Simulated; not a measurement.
## A series in volume per atom on SbAu

Plane-wave density functional theory, PAW datasets, Gaussian smearing 0.05 eV: one cell in which all forces lie under 0.002 eV/angstrom; stress (xx yy zz yz xz xy) and pressure positive in compression; site moments are of spin alone; formation energy from the elements run alike, uncorrected. The results are calculated, by an electronic-structure code.

Cell of the first row (space group F-43m, No. 216):
```
SbAu
1.0
      0.0000     2.7620     2.7620
      2.7620     0.0000     2.7620
      2.7620     2.7620     0.0000
Au Sb
1 1
Direct
  0.00000 0.00000 0.00000
  0.25000 0.25000 0.25000
```

Settings of every row: paw set soft_2; functional PBE; spin treatment none; moment partition spheres; spin axis none; wave cutoff 420 eV; k mesh 6x6x6; SCF start atoms; lower state search light; symmetry use detected.

Atom first moment, atom hubbard u: 0 on all atoms.

Limits: coarse k-point mesh; no spin-orbit coupling, which can matter with elements this heavy; the cell comes from a prototype or a list of computed structures and needn't be the stable phase.

| row | volume per atom (Å³) | pressure (GPa) |
| --- | --- | --- |
| 1 | 21.07 | 53.56 |
| 2 | 23.598 | 27.20 |
| 3 | 26.43 | ? |
| 4 | 29.602 | 0.79 |
| 5 | 29.964 | 0.10 |

Question: what pressure should row 3 give?

Worked fit of pressure. Take u = (V_r/V)^(2/3) − 1 with V_r = 26.6 Å³ an atom, which is twice the finite (Eulerian) strain; such expansions in the strain, on which the Birch-Murnaghan equation of state is built, carry the rest volume and the bulk modulus. The shown rows have u = 0.16809, 0.08311, -0.06881, -0.07632. Least squares give pressure = 9.451 + 165.902 × u + 574.08 × u² GPa; a straight line predicts inner rows, each left out in turn, worse (root mean square 5.4 against 0.37 GPa). The rows lie off it by 0.00, 0.00, 0.04, -0.03. The withheld row has u = 0.00428, so the fit gives 9.451 + 165.902 × (0.00428) + 574.08 × (0.00428)² = 10.17 GPa.

The calculation gave 10.63 GPa. The fit lies 0.46 GPa (4.3 % of the value, 0.86 % of the column's range) below it; its largest miss of a shown row is 0.04 GPa.

Run times: 5 timed runs behind this (PBE single point; inputs of 2 atoms) needed 1.6 to 1.9 s of wall time each (median 1.7 s), on 2 threads of Arm Neoverse N1. Launch command: `dft run input.yaml --threads 2 --pin off --max-ram 2662MiB --backend cpu --events-out ev --progress --plain --runs-dir out`. The hosts were shared, so the times are rough. The program was a development build.
